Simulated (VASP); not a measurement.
**Converging a slab model of a few sheets of ScCl**

Wanted: the error that each setting leaves in the work function or ionisation potential of a few sheets of ScCl.

Calculated with VASP 6.6.1; PBEsol; plane waves and PAW (Cl, Sc_sv), in the first sound run; inputs show where later runs differ.

## 1. The structure

The cell holds 8 atoms: 4 Cl and 4 Sc. Its edges and angles: a = 3.473 Å, b = 3.473 Å, c = 29.705 Å, α = 90.0°, β = 90.0°, γ = 120.0°. It derives from ScCl. A few sheets cut from a layered arrangement of the crystal. Vacuum lies along c.

As a file:

```xyz
8
Lattice="3.4730 0.0000 0.0000 -1.7365 3.0077 0.0000 0.0000 0.0000 29.7047" Properties=species:S:1:pos:R:3
Cl    0.0000    0.0000   22.2047
Cl    0.0000    0.0000   16.4033
Cl    0.0000    2.0051   13.3014
Cl    0.0000    2.0051    7.5000
Sc    1.7365    1.0026   20.5603
Sc    0.0000    2.0051   18.0478
Sc    0.0000    0.0000   11.6570
Sc    1.7365    1.0026    9.1444
```

## 2. The base run

The base run sets the number that all others are held against.

Input file INCAR:

```
SYSTEM = ScCl
PREC = Normal
ENCUT = 350
EDIFF = 1E-06
NELM = 120
ISMEAR = 0
SIGMA = 0.05
LREAL = .FALSE.
ALGO = Normal
GGA = PS
NBANDS = 44
LORBIT = 11
LWAVE = .FALSE.
LCHARG = .FALSE.
KPAR = 4
IDIPOL = 3
LDIPOL = .TRUE.
DIPOL = 0.5 0.5 0.5
LVHAR = .TRUE.
LVACPOTAV = .TRUE.
NEDOS = 1500
```

Input file POSCAR:

```
ScCl
1.0
    3.4730000000      0.0000000000      0.0000000000
   -1.7365000000      3.0077062270      0.0000000000
    0.0000000000      0.0000000000     29.7047453333
Cl Sc
4 4
Direct
    0.0000000000      0.0000000000      0.7475150880
    0.0000000000      0.0000000000      0.5522125560
    0.3333333330      0.6666666670      0.4477874440
    0.3333333330      0.6666666670      0.2524849120
    0.6666666670      0.3333333330      0.6921553930
    0.3333333330      0.6666666670      0.6075722510
    0.0000000000      0.0000000000      0.3924277490
    0.6666666670      0.3333333330      0.3078446070
```

Input file KPOINTS:

```
Automatic mesh
0
Gamma
9 9 1
0 0 0
```

PAW data sets: Cl and Sc_sv (PBE family, release 64).

Command:

```
$ mpirun -np 4 vasp_std
```

What it wrote:

```text
[banner, memory and clock lines left out]
running    4 mpi-ranks, on    1 nodes
 distrk:  each k-point on    1 cores,    4 groups
 distr:  one band on    1 cores,    1 groups

 POSCAR found type information on POSCAR ClSc
 POSCAR found :  2 types and       8 ions
|                                                                             |
|               ----> ADVICE to this user running VASP <----                  |
|                                                                             |
|     You enforced a specific xc type in the INCAR file but a different       |
|     [... a line on the potential file left out ...]
|     I HOPE YOU KNOW WHAT YOU ARE DOING!                                     |
|                                                                             |

 LDA part: xc-table for (Slater+PW92), standard interpolation
 POSCAR, INCAR and KPOINTS ok, starting setup
 FFT: planning ... GRIDC
 FFT: planning ... GRID_SOFT
 FFT: planning ... GRID
 WAVECAR not read
 entering main loop
       N       E                     dE             d eps       ncg     rms          rms(c)
DAV:   1     0.103463069898E+04    0.10346E+04   -0.27635E+04  1336   0.109E+03
DAV:   2     0.115416747519E+03   -0.91921E+03   -0.90414E+03  1416   0.539E+02
DAV:   3    -0.364950260993E+02   -0.15191E+03   -0.14755E+03  1816   0.204E+02
DAV:   4    -0.498031162826E+02   -0.13308E+02   -0.13152E+02  1720   0.619E+01
DAV:   5    -0.501671499302E+02   -0.36403E+00   -0.35969E+00  1728   0.139E+01    0.150E+01
DAV:   6    -0.462708476899E+02    0.38963E+01   -0.10120E+01  1576   0.244E+01    0.578E+00
DAV:   7    -0.458180668468E+02    0.45278E+00   -0.24422E+00  1528   0.975E+00    0.226E+00
DAV:   8    -0.462325584856E+02   -0.41449E+00   -0.48885E+00  1608   0.893E+00    0.407E+00
DAV:   9    -0.457677214964E+02    0.46484E+00   -0.26339E+00  1728   0.475E+00    0.825E-01
DAV:  10    -0.457647247655E+02    0.29967E-02   -0.79268E-02  1648   0.177E+00    0.354E-01
DAV:  11    -0.457638093821E+02    0.91538E-03   -0.10161E-02  1536   0.788E-01    0.114E-01
DAV:  12    -0.457639922651E+02   -0.18288E-03   -0.10255E-03  1736   0.243E-01    0.548E-02
DAV:  13    -0.457641807009E+02   -0.18844E-03   -0.17510E-04  1504   0.878E-02    0.369E-02
DAV:  14    -0.457643320563E+02   -0.15136E-03   -0.45159E-04  1280   0.667E-02    0.226E-02
DAV:  15    -0.457644836017E+02   -0.15155E-03   -0.15824E-04  1552   0.682E-02    0.137E-02
DAV:  16    -0.457645806413E+02   -0.97040E-04   -0.35191E-05  1560   0.494E-02    0.736E-03
DAV:  17    -0.457646879062E+02   -0.10726E-03   -0.12113E-05  1120   0.144E-02    0.537E-03
DAV:  18    -0.457647441932E+02   -0.56287E-04   -0.65189E-06  1120   0.101E-02    0.245E-03
DAV:  19    -0.457647727101E+02   -0.28517E-04   -0.22002E-06   920   0.679E-03    0.198E-03
DAV:  20    -0.457647912137E+02   -0.18504E-04   -0.59190E-07   824   0.564E-03    0.134E-03
DAV:  21    -0.457648213443E+02   -0.30131E-04   -0.94284E-07   880   0.609E-03    0.103E-03
DAV:  22    -0.457648372514E+02   -0.15907E-04   -0.64518E-07   848   0.479E-03    0.834E-04
DAV:  23    -0.457648409790E+02   -0.37275E-05   -0.18325E-07   768   0.373E-03    0.722E-04
DAV:  24    -0.457648435071E+02   -0.25281E-05   -0.16568E-07   760   0.340E-03    0.499E-04
DAV:  25    -0.457648439700E+02   -0.46291E-06   -0.86195E-08   720   0.251E-03
|                                                                             |
|           W    W    AA    RRRRR   N    N  II  N    N   GGGG   !!!           |
|           W    W   A  A   R    R  NN   N  II  NN   N  G    G  !!!           |
|           W    W  A    A  R    R  N N  N  II  N N  N  G       !!!           |
|           W WW W  AAAAAA  RRRRR   N  N N  II  N  N N  G  GGG   !            |
|           WW  WW  A    A  R   R   N   NN  II  N   NN  G    G                |
|           W    W  A    A  R    R  N    N  II  N    N   GGGG   !!!           |
|                                                                             |
|     Did not find any points to average over, which means that no vacuum     |
|     field-free region was found. Please increase the size of  your cell     |
|     in the dimension of the dipole correction to obtain accurate            |
|     workfunction values.                                                    |
|                                                                             |

   1 F= -.45764844E+02 E0= -.45748543E+02  d E =-.326022E-01
```

Elapsed: 53 s, on 4 MPI ranks of AMD EPYC 7R43, shared host; peak memory 0.8 GiB; 3.4 min of CPU time.

Lines that name or quote the potential files are left out of all logs, and their timing lines are given in words.

From OUTCAR (step 2):

```text
ion  position               nearest neighbor table
   1  0.000  0.000  0.748-   5 2.59   5 2.59   5 2.59
   2  0.000  0.000  0.552-   6 2.59   6 2.59   6 2.59
   3  0.333  0.667  0.448-   7 2.59   7 2.59   7 2.59
   4  0.333  0.667  0.252-   8 2.59   8 2.59   8 2.59
   5  0.667  0.333  0.692-   1 2.59   1 2.59   1 2.59   6 3.21   6 3.21   6 3.21
   6  0.333  0.667  0.608-   2 2.59   2 2.59   2 2.59   5 3.21   5 3.21   5 3.21
   7  0.000  0.000  0.392-   3 2.59   3 2.59   3 2.59   8 3.21   8 3.21   8 3.21
   8  0.667  0.333  0.308-   4 2.59   4 2.59   4 2.59   7 3.21   7 3.21   7 3.21

  LATTYP: Found a hexagonal cell.
 ALAT       =     3.4730000000
 C/A-ratio  =     8.5530507726

 Subroutine GETGRP returns: Found 12 space group operations
 (whereof  6 operations were pure point group operations)

The static configuration has the point symmetry C_3v.
 The point group associated with its full space group is D_3d.

 Found     12 irreducible k-points:

   k-points           NKPTS =     12   k-points in BZ     NKDIM =     12   number of bands    NBANDS=     44

   dimension x,y,z NGX =    16 NGY =   16 NGZ =  140
   dimension x,y,z NGXF=    32 NGYF=   32 NGZF=  280

   ENCUT  =  350.0 eV  25.72 Ry    5.07 a.u.   5.30  5.30 45.31*2*pi/ulx,y,z

   NELECT =      72.0000    total number of electrons

 k-points in reciprocal lattice and weights: Automatic mesh
   0.00000000  0.00000000  0.00000000       0.012
   0.11111111 -0.00000000  0.00000000       0.074
   0.22222222 -0.00000000  0.00000000       0.074
   0.33333333 -0.00000000  0.00000000       0.074
   0.44444444 -0.00000000  0.00000000       0.074
   0.11111111  0.11111111  0.00000000       0.074
   0.22222222  0.11111111  0.00000000       0.148
   0.33333333  0.11111111  0.00000000       0.148
   0.44444444  0.11111111  0.00000000       0.074
   0.22222222  0.22222222  0.00000000       0.074
   0.33333333  0.22222222  0.00000000       0.148
   0.33333333  0.33333333  0.00000000       0.025

 dipolmoment           0.000000      0.000000      0.000007 electrons x Angstroem

 average (electrostatic) potential at core
       1 -96.5353       2 -96.5504       3 -96.5505       4 -96.5356       5 -50.5899
       6 -50.5868       7 -50.5869       8 -50.5900

 E-fermi :   0.3847

 k-point     1 :       0.0000    0.0000    0.0000
  band No.  band energies     occupation
    ...
     31      -3.2440      2.00000
     32      -3.2440      2.00000
     33      -1.6449      2.00000
     34      -1.4223      2.00000
     35       0.3655      1.41382
     36       0.5291      0.00004
     37       1.8144      0.00000
     38       1.8144      0.00000
     39       1.8239      0.00000
     40       1.8239      0.00000
    ...

 k-point     2 :       0.1111   -0.0000    0.0000
  band No.  band energies     occupation
    ...
     31      -3.3338      2.00000
     32      -3.3012      2.00000
     33      -1.4653      2.00000
     34      -1.3171      2.00000
     35       0.4041      0.58375
     36       0.4917      0.00249
     37       1.5545      0.00000
     38       1.5657      0.00000
     39       1.8554      0.00000
     40       1.8624      0.00000
    ...

 k-point     3 :       0.2222   -0.0000    0.0000
  band No.  band energies     occupation
    ...
     31      -3.4931      2.00000
     32      -3.4478      2.00000
     33      -1.1693      2.00000
     34      -1.1307      2.00000
     35       0.3974      0.71976
     36       0.4103      0.46979
     37       1.0665      0.00000
     38       1.0859      0.00000
     39       1.8851      0.00000
     40       1.9114      0.00000
    ...

  Total       -1.9190949     -1.9190949     -2.1548721     -0.0000000      0.0000000      0.0000000
  in kB       -9.9092547     -9.9092547    -11.1266917     -0.0000000      0.0000000      0.0000000
  external PRESSURE =     -10.3150671 kB  Pullay stress =       0.0000000 kB

  energy-cutoff  :      350.00
  volume of cell :      310.29
      direct lattice vectors                 reciprocal lattice vectors
     3.473000000  0.000000000  0.000000000     0.287935502  0.166239640  0.000000000
    -1.736500000  3.007706227  0.000000000     0.000000000  0.332479280  0.000000000
     0.000000000  0.000000000 29.704745333     0.000000000  0.000000000  0.033664655

 POSITION                                       TOTAL-FORCE (eV/Angst)
 -----------------------------------------------------------------------------------
      0.00000      0.00000     22.20475         0.000000     -0.000000     -0.340292
      0.00000      0.00000     16.40333        -0.000000      0.000000      0.388162
     -0.00000      2.00514     13.30141         0.000000     -0.000000     -0.388162
     -0.00000      2.00514      7.50000         0.000000      0.000000      0.340292
      1.73650      1.00257     20.56030         0.000000     -0.000000      0.386316
     -0.00000      2.00514     18.04778         0.000000     -0.000000     -0.394761
      0.00000      0.00000     11.65697         0.000000      0.000000      0.394761
      1.73650      1.00257      9.14445         0.000000      0.000000     -0.386316
 -----------------------------------------------------------------------------------
    total drift:                                0.000005     -0.000001      0.000591

  FREE ENERGIE OF THE ION-ELECTRON SYSTEM (eV)
  ---------------------------------------------------
  free  energy   TOTEN  =       -45.7648439700 eV

  energy  without entropy=      -45.7322417908  energy(sigma->0) =      -45.74854288

 vacuum level on the upper side and lower side of the slab         5.048         5.048

 total charge
# of ion       s       p       d       tot
------------------------------------------
    1        1.590   3.513   0.000   5.103
    2        1.591   3.511   0.000   5.102
    3        1.591   3.511   0.000   5.102
    4        1.590   3.513   0.000   5.103
    5        2.206   6.138   0.995   9.339
    6        2.206   6.138   0.996   9.340
    7        2.206   6.138   0.996   9.340
    8        2.206   6.138   0.995   9.339
--------------------------------------------------
tot         15.187  38.601   3.981  57.769

[... 3 further parts left out ...]
```

The PAW data sets were made with PBE, which is usual practice but a small mismatch for other functionals.

This step gave:

- electronic cycles: 25
- electrons: 72
- free energy (TOTEN): -45.76 eV
- energy at zero smearing: -45.75 eV
- Fermi energy: 0.3847 eV
- labelled metallic, from the levels on this mesh: yes
- dipole moment: 0, 0, 7.00e-6 e·Å
- vacuum levels: 5.048, 5.048 eV
- work functions of the upper and lower face: 4.663, 4.663 eV
- highest filled level below the vacuum: 4.663 eV

The planar average of the electrostatic potential oscillates, so the rows of the table below give means over windows of 2.12 Å about each position, cut where the curve ends. Its maxima inside the range that stand out by 2 % of the span (Å: eV): 8.3: -3.53, 10.4: 1.22, 12.5: -3.52, 14.9: 4.28, 17.2: -3.52, 19.3: 1.22, 21.4: -3.53. Its minima: 7.5: -11.8, 9.1: -7.23, 11.7: -7.22, 13.3: -11.8, 16.4: -11.8, 18.0: -7.22, 20.6: -7.23, 22.2: -11.8.

Zero at the Fermi level. The planar average of the electrostatic potential by height; means over each step:

height (Å), planar average of the electrostatic potential (eV) and a bar from the least value:
```
     1.06        4.7 ##############################
     3.18        4.7 ##############################
     5.30        4.5 ##############################
     7.42       -5.0 
     9.54       -3.6 #####
    11.66       -4.5 ##
    13.78       -3.5 #####
    15.90       -3.4 #####
    18.02       -4.6 ##
    20.14       -3.5 #####
    22.26       -5.1 
    24.38        4.5 ##############################
    26.50        4.7 ##############################
    28.62        4.7 ##############################
```

Density of states in the PAW spheres, an atom over height of the layer and energy from the Fermi level.

Ten even steps from '0' (0.00 states/eV) to '9' (2.14 states/eV), each cell a mean:
```
01100110
09900990
02200220
01100110
00000000
00000000
00000000
00000000
00000000
00000000
00011000
50055005
60066006
81199118
71066017
40033004
40066004
10011001
00000000
00000000
00000000
00000000
```
Columns: height of the layer (Å) from 7.5 to 22.2 (not evenly spaced); rows upwards: energy from the Fermi level (eV) from -7.9 to 0.5.

Force by atom:

```
atom  x (eV/Å)  y (eV/Å)  z (eV/Å)   size
 Cl1     0.000     0.000    -0.340  0.340
 Cl2     0.000     0.000     0.388  0.388
 Cl3     0.000     0.000    -0.388  0.388
 Cl4     0.000     0.000     0.340  0.340
 Sc5     0.000     0.000     0.386  0.386
 Sc6     0.000     0.000    -0.395  0.395
 Sc7     0.000     0.000     0.395  0.395
 Sc8     0.000     0.000    -0.386  0.386
```

The highest filled level lies 4.66 eV below the vacuum at the upper face.

Only the dipole across the slab is computed (IDIPOL = 3); zeros along the plane are no results.

The map of layer states is cut here 0.5 eV above the Fermi level, so it leaves out the states above that.

(Part 1 of 5 ends here.)

[Lines on the potential files, build, host, timing and source positions are cut from VASP's logs without a mark.]

[Logs are printed without paths, hosts, clocks, repeated set-up lines and the standing remarks that a program may print on its own settings, such as how far it seeks lower states.]

[Hosts, paths, dates, database ids (printed as entryN), source tags and the programs' standing remarks are cut or masked in the printed files.]

[In band tables of VASP the shares of atoms and orbitals are scaled to a sum of 1 inside the atoms' spheres.]

[Runs that stopped without an error message from VASP are left out.]
